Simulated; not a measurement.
Here is an unrelaxed guess for TaMn2.

```yaml
crystal:
  lattice:
    - [4.71161, 0.00000, 0.00000]
    - [0.00000, 4.71161, 0.00000]
    - [0.00000, 0.00000, 4.73421]
  atoms:
    - { symbol: Ta, position: [0.50000, 0.50000, 0.14840] }
    - { symbol: Ta, position: [0.50000, 0.50000, 0.64840] }
    - { symbol: Mn, position: [0.78995, 0.00000, 0.36578] }
    - { symbol: Mn, position: [0.21005, 0.00000, 0.36578] }
    - { symbol: Mn, position: [0.00000, 0.78995, 0.86578] }
    - { symbol: Mn, position: [0.00000, 0.21005, 0.86578] }
```

Method: DFT PBE, scalar-relativistic, plane waves, PAW. Cutoff 420 eV; k points 4×4×4 on the computed 6-atom cell (Γ-centred); Gaussian smearing, width 0.10 eV; collinear spin from starting moments 0.0 0.0 4.0 4.0 4.0 4.0 μB.

Formation energies are uncorrected and refer to the elements' standard structures at the same level.

Task: Estimate its pressure, forces and energy as it stands.

Result: The pressure is -10.4 GPa (the mean over three directions, positive in compression), the largest force is 0.41 eV/Å, and the energy is +1.11 eV/atom against the elements. The shortest distance is 1.98 Å.

Task: Is it a good guess?

Result: A rough one: relaxing gains about 0.30 eV/atom (the start's value is from the coarse mesh, so the gain is rough) in 14 ionic steps and ends at +0.81 eV/atom on the finer mesh. The symmetry goes from P4_2mc (No. 105) to P4_2/mmc (No. 131). The volume per atom shrinks by 11.7 %, from 17.5 to 15.5 Å³. The shortest distance goes from 1.98 Å (Mn–Mn) to 2.06 Å (Mn–Mn). Conventional cell: a = 4.250 Å, c = 5.138 Å. Around Ta lie 2 Ta at 2.57 Å and 8 Mn at 2.69 Å; Mn has 1 Mn at 2.06 Å, 1 Mn at 2.19 Å, 4 Ta at 2.69 Å and 4 Mn at 3.00 Å.

The last run used a 10×10×8 mesh (in the run's order of axes) for its 6-atom cell and Gaussian smearing of 0.10 eV. These runs have no spin–orbit coupling, which can matter for Ta. Trial moments died out on the coarse mesh, so the last step has no spin; another magnetic start might hold. The relaxation can't lower the symmetry of the start, and the grade says only how near the guess is to its own end. A structure relaxed within its symmetry needn't be a true minimum.

Wall times with 6 atoms in the input, where recorded: PBE single point, 6.4 s; PBE cell relaxation (2 runs), 26 to 53 s each. They ran on 4 threads of Intel Xeon Platinum 8488C (Sapphire Rapids). Launch command: `dft run input.yaml --threads 4 --pin off --max-ram 8192MiB --backend cpu --events-out ev --progress --plain --runs-dir out`. Each time covers all that its run computed. The hosts were shared, so the times are rough. The program was a development build.
